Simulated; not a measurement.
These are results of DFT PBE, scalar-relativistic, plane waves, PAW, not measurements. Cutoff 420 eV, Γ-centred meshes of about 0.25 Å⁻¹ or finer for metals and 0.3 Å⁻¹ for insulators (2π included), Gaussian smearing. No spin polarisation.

Temperature and zero-point effects are left out.

Compare these two cells of Sn₄P, each relaxed at this level.

A.

```
CELL_PARAMETERS angstrom
4.20307 0.00000 0.00000
-2.10154 3.63997 0.00000
0.00000 0.00000 18.27513
ATOMIC_POSITIONS crystal
Sn 0.33333 0.66667 0.12754
Sn 0.66667 0.33333 0.87245
Sn 0.33333 0.66667 0.75521
Sn 0.00000 0.00000 0.65635
Sn 0.33333 0.66667 0.44451
Sn 0.66667 0.33333 0.55549
Sn 0.66667 0.33333 0.24479
Sn 0.00000 0.00000 0.34365
P 0.00000 0.00000 0.05967
P 0.00000 0.00000 0.94033
```

B.

```
CELL_PARAMETERS angstrom
4.08215 0.00000 0.00000
-2.04107 3.53524 0.00000
0.00000 0.00000 9.33693
ATOMIC_POSITIONS crystal
Sn 0.66667 0.33333 0.83390
Sn 0.33333 0.66667 0.16610
Sn 0.66667 0.33333 0.40187
Sn 0.33333 0.66667 0.59813
P 0.00000 0.00000 0.00000
```

**Question.** Which would you expect to be lower, and how large is the difference?

**Answer.** B is lower, by 12 meV/atom. A has space group P-3m1 (No. 164), 28.0 Å³/atom and no gap on its mesh; B has space group P-3m1 (No. 164), 26.9 Å³/atom and no gap. Counting Sn atoms around P (those within 1.25 times the shortest such distance or 1.15 times the sum of covalent radii), A has P 3 and B has P 6. A holds P–P pairs (shortest 2.18 Å); in B the shortest P–P distance is 4.08 Å. The denser one is the lower, and pressure would at first widen the difference. Even the lower one lies +0.05 eV/atom against the reference forms of the elements (uncorrected), so neither is stable at this level. Both come from trial cells of a structure search.

For metals, differences of a few meV/atom aren't resolved. With atoms moved at random, B came back. A had no clear such test and can be a saddle point.

Wall-clock times, where recorded: PBE cell relaxation (2 runs, 5 to 10 atoms), 81 s to 5.1 min each on one thread; PBE phonon run, 5.6 min on 3 threads. They ran on Intel Xeon at 2.7 GHz. Launch command of the longest: `dft run input.yaml --threads 3 --pin off --max-ram 7680MiB --backend cpu --events-out ev --progress --plain --runs-dir out`. The times give a sense of scale, and aren't a controlled comparison. The hosts were shared with other jobs. The program was a development build.
